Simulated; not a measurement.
Diamond alloy of Si and Ge (4 of 64 Si sites exchanged), 64 atoms

PAW, plane waves. PBEsol relaxation of volume and atoms (shape held) at the single k point (¼, ¼, ¼) without its symmetry partners; single points on the relaxed atoms at the Γ point alone, onto which points of the small cell's zone fold. Arrangement: quasirandom. No spin–orbit coupling unless named.

Relaxed structure:

```cif
data_structure
_symmetry_space_group_name_H-M 'P 1'
_symmetry_Int_Tables_number 1
_cell_length_a 10.8922
_cell_length_b 10.8922
_cell_length_c 10.8922
_cell_angle_alpha 90.000
_cell_angle_beta 90.000
_cell_angle_gamma 90.000
_cell_volume 1292.25
loop_
_atom_site_label
_atom_site_type_symbol
_atom_site_fract_x
_atom_site_fract_y
_atom_site_fract_z
_atom_site_occupancy
Si1 Si 0.99991 0.99955 0.99878 1
Si2 Si 0.99941 0.99941 0.50037 1
Si3 Si 0.99834 0.50266 0.00106 1
Si4 Si 0.00052 0.50095 0.49993 1
Si5 Si 0.50082 0.99987 0.99931 1
Si6 Si 0.50046 0.00042 0.49981 1
Si7 Si 0.49841 0.50226 0.00159 1
Si8 Si 0.50041 0.50012 0.49941 1
Si9 Si 0.12504 0.12498 0.12168 1
Si10 Si 0.12486 0.12495 0.62463 1
Si11 Si 0.12500 0.62582 0.12545 1
Si12 Si 0.12539 0.62594 0.62520 1
Si13 Si 0.62513 0.12506 0.12551 1
Si14 Si 0.62509 0.12515 0.62507 1
Si15 Si 0.62534 0.62590 0.12540 1
Si16 Si 0.62515 0.62580 0.62469 1
Si17 Si 0.25247 0.24920 0.00077 1
Si18 Si 0.24996 0.25091 0.50083 1
Si19 Si 0.24950 0.75018 0.99947 1
Si20 Si 0.25003 0.75014 0.50024 1
Si21 Si 0.75131 0.24868 0.00122 1
Si22 Si 0.74941 0.25015 0.50017 1
Si23 Si 0.74995 0.75072 0.99998 1
Si24 Si 0.74985 0.75055 0.49970 1
Si25 Si 0.37525 0.37578 0.12593 1
Si26 Si 0.37550 0.37580 0.62445 1
Si27 Si 0.37710 0.87331 0.12316 1
Si28 Si 0.37531 0.87582 0.62504 1
Si29 Si 0.87306 0.37751 0.12380 1
Si30 Si 0.87535 0.37563 0.62398 1
Si31 Si 0.87545 0.87572 0.12499 1
Si32 Si 0.87496 0.87522 0.62554 1
Si33 Si 0.24961 0.00014 0.74977 1
Si34 Si 0.25025 0.50085 0.25006 1
Si35 Si 0.25192 0.50192 0.74826 1
Si36 Si 0.74978 0.99994 0.24991 1
Si37 Si 0.74969 0.00016 0.74984 1
Si38 Si 0.74937 0.50072 0.24988 1
Si39 Si 0.75178 0.50200 0.74844 1
Si40 Si 0.37693 0.12790 0.37711 1
Si41 Si 0.37532 0.12433 0.87482 1
Si42 Si 0.37538 0.62565 0.37500 1
Si43 Si 0.37487 0.62620 0.87502 1
Si44 Si 0.87349 0.12366 0.37646 1
Si45 Si 0.87486 0.12456 0.87484 1
Si46 Si 0.87486 0.62536 0.37502 1
Si47 Si 0.87513 0.62681 0.87497 1
Si48 Si 0.99790 0.24839 0.74796 1
Si49 Si 0.99956 0.75009 0.25004 1
Si50 Si 0.00034 0.75057 0.74990 1
Si51 Si 0.50075 0.25102 0.25013 1
Si52 Si 0.49778 0.24830 0.74782 1
Si53 Si 0.50047 0.74996 0.24998 1
Si54 Si 0.50018 0.75054 0.75004 1
Si55 Si 0.12734 0.37753 0.37694 1
Si56 Si 0.12356 0.87363 0.37646 1
Si57 Si 0.12524 0.87523 0.87468 1
Si58 Si 0.62572 0.37561 0.37487 1
Si59 Si 0.62501 0.87542 0.37474 1
Si60 Si 0.62562 0.87542 0.87488 1
Ge1 Ge 0.25086 0.99989 0.24997 1
Ge2 Ge 0.00002 0.25116 0.25004 1
Ge3 Ge 0.12504 0.37549 0.87466 1
Ge4 Ge 0.62464 0.37517 0.87463 1
```

(1) What are the mean bond lengths by pair (pairs within 1.2 times the sum of covalent radii, less contacts 15 % beyond the pair's median; cation–cation pairs of compounds aside; long ionic contacts are cut short by that bound)?

(2) What gap lies between the top filled and the lowest empty level in the single points?

Answers

(1) Ge–Si 2.390 ± 0.003 Å (standard deviation, 16 bonds); Si–Si 2.354 ± 0.004 Å (standard deviation, 112 bonds).

(2) HSE06 1.22 eV (2.4 min on 7 threads of Neoverse-V2); r²SCAN 0.78 eV (20 s on 7 threads of Neoverse-V2). An indirect band minimum needn't fold onto Γ of this cell; where it doesn't, these gaps are too wide.
